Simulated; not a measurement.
# GaP: one cell under several functionals

How much do pressure and electronic structure of GaP hang on the functional? The cell is held and solved under LDA, PBEsol, r²SCAN. Some runs scale the volume too.

Computed with an electronic-structure code (DFT, scalar-relativistic, functionals as named in each step, unless a step's input says otherwise).

1 further run of the same task is left out (set aside as unsound or not needed).

### 1 The system as given

Symmetry: Fm-3m, No. 225, cubic system. Conventional cell: a = 5.161 Å, b = 5.161 Å, c = 5.161 Å, α = 90.00°, β = 90.00°, γ = 90.00°. Around Ga (site symmetry m-3m) lie 6 P at 2.58 Å. P (site symmetry m-3m) is surrounded by 6 Ga at 2.58 Å.

Coordinates:

```
CELL_PARAMETERS angstrom
0.00000 2.58047 2.58047
2.58047 0.00000 2.58047
2.58047 2.58047 0.00000
ATOMIC_POSITIONS crystal
Ga 0.00000 0.00000 0.00000
P 0.50000 0.50000 0.50000
```

Atoms are numbered in the order of the input: Ga1, P2.

### 2 LDA, LAPW

Contents of input.yaml:

```yaml
crystal:
  lattice:
    - [0.0, 2.5804676415, 2.5804676415]
    - [2.5804676415, 0.0, 2.5804676415]
    - [2.5804676415, 2.5804676415, 0.0]
  atoms:
    - { symbol: Ga, position: [0.0, 0.0, 0.0] }
    - { symbol: P, position: [0.5, 0.5, 0.5] }
kpoints:
  mp_grid: { grid: [12, 12, 12] }
  band_path:
    path:
      - [0.0, 0.0, 0.0]
      - [0.5, 0.0, 0.5]
      - [0.625, 0.25, 0.625]
      - [0.375, 0.375, 0.75]
      - [0.0, 0.0, 0.0]
      - [0.5, 0.5, 0.5]
      - [0.5, 0.25, 0.75]
      - [0.5, 0.0, 0.5]
    npoints: 5
scf:
  occupations: { method: fermi_dirac, width: 0.05 }
hamiltonian:
  xc: lda
  pseudopotentials: { kind: all_electron, lapw: { basis_error: 0.001 } }
output:
  forces: true
  stress: true
  eigenvalues: true
```

Output (excerpt; [...] marks lines left out):

```text
LAPW: plane waves up to 7.582 Å⁻¹, error target 1.0e-3 eV per atom; small_component_spin mean_spin; P in spheres of 1.150 Å, 13 of its electrons in bands, Dirac shells []; Ga in spheres of 1.431 Å, 21 of its electrons in bands, Dirac shells []
[...]
Pseudopotentials: kind: all_electron
Pseudopotential: Ga, LAPW, valence charge 21, Koelling and Harmon's equation, gaussian nucleus
Pseudopotential: P, LAPW, valence charge 13, Koelling and Harmon's equation, gaussian nucleus
Functional definition: SPW92
[...]
Crystal: 2 atoms, lattice volume = 34.366 Å³
Basis set: ecut = 219.00937283264287 eV, 259 PW (Γ), exchange–correlation at level 2
Bands: 21, of which v1, the nominal top of the filled ones, is band 17 counted from 1 (16 counted from 0)
Symmetry: 48 space group operations
Space group: Fm-3m (ITA 225), of the structure as read, at distance tolerance 3.3e-5 Å
k-points: 72 of 1728
[...]
SCF iter   1: F=—  HF=-62103.508581 eV  |F-HF|=—  |Δ(HF+E_count)|=         —  Δρ=2.44e-2  dr2=3.05e-1  ethr=8.95e-4  ⟨swp⟩=2.2  Hψ=10021  notcnv=0
[...]
SCF iter   8: F=-62103.346964 eV  HF=-62103.346964 eV  |F-HF|=3.03e-8  |Δ(HF+E_count)|=   4.56e-7  Δρ=1.42e-5  dr2=9.71e-8  ethr=3.26e-9  ⟨swp⟩=2.1  Hψ=4269  notcnv=0
[...]
NSCF: frozen V_eff on 36 k-points
SCF converged after 8 iterations
Free energy (F): -62103.346964 eV
[...]
E sigma→0 (E₀):  -62103.342081 eV
Entropy (-TS):   -0.009768 eV (-4.884 meV/atom)
Fermi energy:    10.664257 eV
[...]
--- Forces (eV/Å), atoms counted from 1 ---
  atom   1  Ga    -0.00000000    -0.00000000     0.00000000
  atom   2  P      0.00000000     0.00000000    -0.00000000
[...]
--- Stress (GPa, compression-positive) ---
       -5.709538      -0.000000       0.000000
       -0.000000      -5.709538       0.000000
        0.000000       0.000000      -5.709538
  P = ⅓ Tr σ = -5.7095 GPa (-57.095 kbar)
--- Band table (eV; the first three rows and the last of 72) ---
  k-point 0: bands = ["-156.4705", "-131.9214", "-107.8248", "-107.8248", "-107.8248", "-83.1439", "-83.1439", "-83.1439", "-4.0103", "-4.0103", "-3.9859", "-3.9859", "-3.9859", "-2.4663", "10.7031", "10.7031", "10.7031", "11.9409", "17.7889", "17.7889", "17.7889"]
[...]
```

It took 11 s on 1 thread, shared host.

In short: pressure -5.71 GPa; no gap.

### 3 LDA, PAW

input.yaml, as its differences from that of step 2:

```diff
@@ -25,3 +25,3 @@
   xc: lda
-  pseudopotentials: { kind: all_electron, lapw: { basis_error: 0.001 } }
+  pseudopotentials: { kind: paw }
 output:
@@ -30 +30,2 @@
   eigenvalues: true
+  efg: { contact_densities: true }
```

Output (excerpt; [...] marks lines left out):

```text
[...]
Pseudopotentials: kind: paw
Pseudopotential: Ga, paw, valence charge 13, recommended cutoff 420 eV (normal)
Pseudopotential: P, paw, valence charge 5, recommended cutoff 420 eV (normal)
[... 1 set-up line as earlier in the session ...]
[...]
Crystal: 2 atoms, lattice volume = 34.366 Å³
Basis set: ecut = 420 eV, 645 PW (Γ)
Bands: 13, of which v1, the nominal top of the filled ones, is band 9 counted from 1 (8 counted from 0)
[... 2 set-up lines as earlier in the session ...]
k-points: 72 of 1728
[...]
SCF iter   1: F=—  HF=-4433.042596 eV  |F-HF|=—  |Δ(HF+E_count)|=         —  Δρ=9.16e-3  dr2=2.56e-2  ethr=1.77e-3  ⟨swp⟩=5.9  Hψ=5937  notcnv=0
[...]
SCF iter   8: F=-4433.033527 eV  HF=-4433.033527 eV  |F-HF|=9.77e-9  |Δ(HF+E_count)|=   1.26e-7  Δρ=5.64e-6  dr2=6.11e-9  ethr=5.56e-10  ⟨swp⟩=5.5  Hψ=4522  notcnv=0
[...]
--- Forces (eV/Å), atoms counted from 1 ---
  atom   1  Ga    -0.00000000     0.00000000     0.00000000
  atom   2  P      0.00000000    -0.00000000     0.00000000
[...]
--- Stress (GPa, compression-positive) ---
       -5.752040       0.000000       0.000000
        0.000000      -5.752040       0.000000
        0.000000      -0.000000      -5.752040
  P = ⅓ Tr σ = -5.7520 GPa (-57.520 kbar)
--- PAW observables at the nuclei: V_zz in 10²¹ V/m², potentials from the cell's mean, atoms counted from 1 ---
  atom   1  Ga V_zz =    +0.000000   η = 0.0000   by run symmetry: forbidden
            electrostatic potential = -4132.427904 V   contact ρ = 186476.306468 e/Å³
  atom   2  P  V_zz =    +0.000000   η = 0.0000   by run symmetry: forbidden
            electrostatic potential = -1496.649712 V   contact ρ = 15886.048194 e/Å³
--- Band table (eV; the first three rows and the last of 72) ---
  k-point 0: bands = ["-5.7360", "-5.7360", "-5.7116", "-5.7116", "-5.7116", "-4.1747", "8.9924", "8.9924", "8.9924", "10.2343", "16.0763", "16.0763", "16.0763"]
[...]
```

It took 5.2 s on 1 thread, shared host.

In short: pressure -5.75 GPa; no gap.

### 4 LDA, LAPW, volume × 0.96

Contents of input.yaml:

```yaml
crystal:
  lattice:
    - [0.0, 2.545592182, 2.545592182]
    - [2.545592182, 0.0, 2.545592182]
    - [2.545592182, 2.545592182, 0.0]
  atoms:
    - { symbol: Ga, position: [0.0, 0.0, 0.0] }
    - { symbol: P, position: [0.5, 0.5, 0.5] }
kpoints:
  mp_grid: { grid: [12, 12, 12] }
scf:
  occupations: { method: fermi_dirac, width: 0.05 }
hamiltonian:
  xc: lda
  pseudopotentials: { kind: all_electron, lapw: { basis_error: 0.001 } }
output:
  forces: true
  stress: true
  eigenvalues: true
```

Output (excerpt; [...] marks lines left out):

```text
LAPW: plane waves up to 7.721 Å⁻¹, error target 1.0e-3 eV per atom; small_component_spin mean_spin; P in spheres of 1.135 Å, 13 of its electrons in bands, Dirac shells []; Ga in spheres of 1.410 Å, 21 of its electrons in bands, Dirac shells []
[...]
[... 4 set-up lines as earlier in the session ...]
[...]
Crystal: 2 atoms, lattice volume = 32.991 Å³
Basis set: ecut = 227.11312473767111 eV, 259 PW (Γ), exchange–correlation at level 2
Bands: 21, of which v1, the nominal top of the filled ones, is band 17 counted from 1 (16 counted from 0)
[... 1 set-up line as earlier in the session ...]
Space group: Fm-3m (ITA 225), of the structure as read, at distance tolerance 3.2e-5 Å
k-points: 72 of 1728
[...]
SCF iter   1: F=—  HF=-62103.550825 eV  |F-HF|=—  |Δ(HF+E_count)|=         —  Δρ=2.58e-2  dr2=3.19e-1  ethr=9.38e-4  ⟨swp⟩=2.2  Hψ=10023  notcnv=0
[...]
SCF iter   9: F=-62103.381760 eV  HF=-62103.381760 eV  |F-HF|=9.20e-9  |Δ(HF+E_count)|=   1.67e-8  Δρ=6.40e-6  dr2=2.13e-8  ethr=3.19e-10  ⟨swp⟩=2.0  Hψ=4235  notcnv=0
[...]
SCF converged after 9 iterations
Free energy (F): -62103.381760 eV
[...]
E sigma→0 (E₀):  -62103.376949 eV
Entropy (-TS):   -0.009621 eV (-4.811 meV/atom)
Fermi energy:    11.328008 eV
[...]
--- Forces (eV/Å), atoms counted from 1 ---
  atom   1  Ga    -0.00000000    -0.00000000     0.00000000
  atom   2  P      0.00000000    -0.00000000    -0.00000000
[...]
--- Stress (GPa, compression-positive) ---
       -2.254633      -0.000000       0.000000
       -0.000000      -2.254633      -0.000000
        0.000000      -0.000000      -2.254633
  P = ⅓ Tr σ = -2.2546 GPa (-22.546 kbar)
--- Band table (eV; the first three rows and the last of 72) ---
[... band rows left out ...]
[...]
```

It took 11 s on 1 thread, shared host.

This run gives: pressure -2.25 GPa; no gap.

### 5 LDA, PAW, volume × 0.96

input.yaml, as its differences from that of step 4:

```diff
@@ -14,3 +14,3 @@
   xc: lda
-  pseudopotentials: { kind: all_electron, lapw: { basis_error: 0.001 } }
+  pseudopotentials: { kind: paw }
 output:
@@ -19 +19,2 @@
   eigenvalues: true
+  efg: { contact_densities: true }
```

Output (excerpt; [...] marks lines left out):

```text
[...]
[... 4 set-up lines as earlier in the session ...]
[...]
Crystal: 2 atoms, lattice volume = 32.991 Å³
Basis set: ecut = 420 eV, 645 PW (Γ)
Bands: 13, of which v1, the nominal top of the filled ones, is band 9 counted from 1 (8 counted from 0)
[... 2 set-up lines as earlier in the session ...]
k-points: 72 of 1728
[...]
SCF iter   1: F=—  HF=-4433.077184 eV  |F-HF|=—  |Δ(HF+E_count)|=         —  Δρ=9.33e-3  dr2=2.35e-2  ethr=1.77e-3  ⟨swp⟩=6.0  Hψ=5996  notcnv=0
[...]
SCF iter   8: F=-4433.068660 eV  HF=-4433.068660 eV  |F-HF|=7.95e-9  |Δ(HF+E_count)|=   6.98e-7  Δρ=6.31e-6  dr2=6.30e-9  ethr=5.56e-10  ⟨swp⟩=4.8  Hψ=5230  notcnv=0
[...]
--- Forces (eV/Å), atoms counted from 1 ---
  atom   1  Ga    -0.00000000     0.00000000     0.00000000
  atom   2  P      0.00000000    -0.00000000    -0.00000000
[...]
--- Stress (GPa, compression-positive) ---
       -2.299257       0.000000       0.000000
        0.000000      -2.299257      -0.000000
        0.000000       0.000000      -2.299257
  P = ⅓ Tr σ = -2.2993 GPa (-22.993 kbar)
--- PAW observables at the nuclei: V_zz in 10²¹ V/m², potentials from the cell's mean, atoms counted from 1 ---
  atom   1  Ga V_zz =    -0.000000   η = 0.0000   by run symmetry: forbidden
            electrostatic potential = -4133.075373 V   contact ρ = 186475.575857 e/Å³
  atom   2  P  V_zz =    +0.000000   η = 0.0000   by run symmetry: forbidden
            electrostatic potential = -1497.361463 V   contact ρ = 15885.504742 e/Å³
--- Band table (eV; the first three rows and the last of 72) ---
  k-point 0: bands = ["-5.1950", "-5.1950", "-5.1682", "-5.1682", "-5.1682", "-3.9296", "9.5808", "9.5808", "9.5808", "11.2520", "16.6510", "16.6510", "16.6510"]
[...]
```

Wall time 3.8 s (1 thread, shared host).

This run gives: pressure -2.30 GPa; no gap.

### 6 PBEsol, LAPW

Contents of input.yaml:

```yaml
crystal:
  lattice:
    - [0.0, 2.5804676415, 2.5804676415]
    - [2.5804676415, 0.0, 2.5804676415]
    - [2.5804676415, 2.5804676415, 0.0]
  atoms:
    - { symbol: Ga, position: [0.0, 0.0, 0.0] }
    - { symbol: P, position: [0.5, 0.5, 0.5] }
kpoints:
  mp_grid: { grid: [12, 12, 12] }
  band_path:
    path:
      - [0.0, 0.0, 0.0]
      - [0.5, 0.0, 0.5]
      - [0.625, 0.25, 0.625]
      - [0.375, 0.375, 0.75]
      - [0.0, 0.0, 0.0]
      - [0.5, 0.5, 0.5]
      - [0.5, 0.25, 0.75]
      - [0.5, 0.0, 0.5]
    npoints: 5
scf:
  occupations: { method: fermi_dirac, width: 0.05 }
hamiltonian:
  xc: pbesol
  pseudopotentials: { kind: all_electron, lapw: { basis_error: 0.001 } }
output:
  forces: true
  stress: true
  eigenvalues: true
```

Output (excerpt; [...] marks lines left out):

```text
LAPW: plane waves up to 7.571 Å⁻¹, error target 1.0e-3 eV per atom; small_component_spin mean_spin; P in spheres of 1.149 Å, 13 of its electrons in bands, Dirac shells []; Ga in spheres of 1.431 Å, 21 of its electrons in bands, Dirac shells []
[...]
[... 3 set-up lines as earlier in the session ...]
Functional definition: PBEsol
[...]
Crystal: 2 atoms, lattice volume = 34.366 Å³
Basis set: ecut = 218.4076870483765 eV, 259 PW (Γ), exchange–correlation at level 2
Bands: 21, of which v1, the nominal top of the filled ones, is band 17 counted from 1 (16 counted from 0)
[... 2 set-up lines as earlier in the session ...]
k-points: 72 of 1728
[...]
SCF iter   1: F=—  HF=-62153.668630 eV  |F-HF|=—  |Δ(HF+E_count)|=         —  Δρ=2.46e-2  dr2=3.11e-1  ethr=9.12e-4  ⟨swp⟩=2.2  Hψ=10017  notcnv=0
[...]
SCF iter   8: F=-62153.508626 eV  HF=-62153.508626 eV  |F-HF|=9.68e-9  |Δ(HF+E_count)|=   8.20e-7  Δρ=1.24e-5  dr2=7.31e-8  ethr=2.92e-9  ⟨swp⟩=3.0  Hψ=4415  notcnv=0
[...]
NSCF: frozen V_eff on 36 k-points
SCF converged after 8 iterations
Free energy (F): -62153.508626 eV
[...]
E sigma→0 (E₀):  -62153.503578 eV
Entropy (-TS):   -0.010097 eV (-5.048 meV/atom)
Fermi energy:    10.826582 eV
[...]
--- Forces (eV/Å), atoms counted from 1 ---
  atom   1  Ga    -0.00000000     0.00000000    -0.00000000
  atom   2  P      0.00000000    -0.00000000    -0.00000000
[...]
--- Stress (GPa, compression-positive) ---
       -3.702037      -0.000000       0.000000
       -0.000000      -3.702037       0.000000
        0.000000       0.000000      -3.702037
  P = ⅓ Tr σ = -3.7020 GPa (-37.020 kbar)
--- Band table (eV; the first three rows and the last of 72) ---
[... band rows left out ...]
[...]
```

It took 13 s on 1 thread, shared host.

Result: pressure -3.70 GPa; no gap.

[end of part 1 of 2]
